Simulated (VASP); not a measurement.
The system is Sb2TeO2.

```
CELL_PARAMETERS angstrom
-1.97141 1.97141 6.18783
1.97141 -1.97141 6.18783
1.97141 1.97141 -6.18783
ATOMIC_POSITIONS crystal
Sb 0.35300 0.35300 0.00000
Sb 0.64700 0.64700 0.00000
Te 0.00000 0.00000 0.00000
O 0.50000 0.00000 0.50000
O 0.00000 0.50000 0.50000
```

The cell was built by a generator and needn't be a form met in nature.

```yaml
Program: VASP 6.6.1
Task: relaxation of cell and atoms
Functional: PBE
Potentials_or_basis: VASP PAW PBE potentials, release 64 (Sb, Te, O)
Cutoff: 520 eV
k_mesh: 5 × 5 × 5
Occupations: gaussian, width 0.15 eV
Spin: no spin polarisation
```

At the start: pressure 19.7 GPa; volume 19.24 Å³/atom.

**Question.** How do energy, volume and symmetry change on relaxing?

**Answer.** Over 21 steps the energy falls by 736.7 meV/atom and the volume is 18.89 Å³/atom (-1.8 %); space group I4/mmm (No. 139, to 0.05 Å).

The path:
| step | energy change (eV) | largest force (eV/Å) | pressure (GPa) | volume (Å³) |
| --- | --- | --- | --- | --- |
| 1 | 0.0000 | 3.2986 | 19.71 | 96.20 |
| 2 | -0.7562 | 0.7711 | -12.16 | 132.45 |
| 3 | -1.5173 | 1.5388 | -3.44 | 115.17 |
| 4 | -1.5178 | 1.5603 | -3.36 | 114.77 |
| 5 | -1.9438 | 1.7126 | -4.74 | 110.51 |
| 6 | -3.0974 | 1.4130 | -1.84 | 97.72 |
| 7 | 5.9975 | 15.5613 | 72.06 | 72.12 |
| 8 | -2.6213 | 2.1869 | 1.32 | 96.41 |
| 9 | -2.8346 | 0.6428 | 11.15 | 84.27 |
| 10 | -2.9852 | 1.6465 | 4.74 | 89.59 |
| 11 | -3.0022 | 1.4135 | 6.32 | 87.83 |
| 12 | -3.2111 | 0.5681 | 2.64 | 89.93 |
| 13 | -3.2200 | 0.3284 | 1.82 | 90.52 |
| 14 | -3.4370 | 0.2914 | -0.58 | 92.81 |
| 15 | -3.6007 | 0.2223 | -2.91 | 96.19 |
| 16 | -3.6231 | 0.1996 | -3.31 | 97.53 |
| 17 | -3.6703 | 0.1879 | 1.15 | 93.58 |
| 18 | -3.6741 | 0.1925 | 0.27 | 94.37 |
| 19 | -3.6741 | 0.1891 | 0.19 | 94.43 |
| 20 | -3.6771 | 0.1572 | 0.18 | 94.44 |
| 21 | -3.6833 | 0.0692 | 0.35 | 94.45 |

Final structure:
```
CELL_PARAMETERS angstrom
-2.10834 2.10834 5.31204
2.10834 -2.10834 5.31204
2.10834 2.10834 -5.31204
ATOMIC_POSITIONS crystal
Sb 0.28461 0.28461 0.00000
Sb 0.71539 0.71539 0.00000
Te 0.00000 0.00000 0.00000
O 0.50000 0.00000 0.50000
O 0.00000 0.50000 0.50000
```

Caveat: the k mesh is coarse (spacing up to 0.45 Å⁻¹), so the values aren't converged.

Time and hardware: the PBE cell relaxation behind this (5 atoms in its input) took 6 min of wall time on one MPI rank of Intel Xeon 6975P-C (Granite Rapids). The command was `mpirun -np 1 vasp_std > vasp.out`. The host was shared with other jobs, which can slow a run.
